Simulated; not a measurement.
Li$_{2}$O (Fm-3m): G0W0 and the treatment of frequencies and band sums

```
CELL_PARAMETERS angstrom
0.00000 2.22915 2.22915
2.22915 0.00000 2.22915
2.22915 2.22915 0.00000
ATOMIC_POSITIONS crystal
O 0.00000 0.00000 0.00000
Li 0.25000 0.25000 0.25000
Li 0.75000 0.75000 0.75000
```

Held fixed:

```yaml
orbitals: PBE
datasets: soft PAW set, first generation
k_mesh: 4×4×4
response_cutoff: 200 eV
wave_cutoff: 420 eV
```

The gap is read from Γ to k = (0, -0.5, -0.5), linearised, between the Kohn-Sham band edges among the points solved. The direct gap is read between the top filled and lowest empty Kohn-Sham band at Γ. ε∞ is the electronic dielectric constant on this mesh. Runs with cut sums weigh the q → 0 term analytically. The completed-sum build treats it its own way, which on a coarse mesh shifts the gap as well.

```
                                                                               treatment  KS gap (eV)  G0W0 gap (eV)  direct at Γ (eV)   ε∞
                                        contour deformation, sums cut at 143 empty bands         5.19           7.58              8.65  2.8
                           plasmon pole fitted at 22.31i eV, sums cut at 143 empty bands         5.19           7.48              8.55  2.8
contour deformation, 59 empty bands and completed sums (trial build, its own q → 0 term)         5.19              ?                 ?    ?
```

Question: Fill in the row for contour deformation, 59 empty bands and completed sums (trial build, its own q → 0 term).

Answer: G0W0 gap 8.16 eV, direct at Γ 9.08 eV, ε∞ 2.7.

Soft PAW datasets can miss an all-electron G0W0 gap by more than 5 %. The cell is a model at fixed atoms and needn't be the relaxed known crystal. Points k are given in fractions of the reciprocal vectors. The mesh is coarse, so these are values at the stated settings, not converged ones. Band sums or response are cut, so the gap isn't at its basis limit. The gap is read on the mesh, and the crystal's band edges can lie off it.
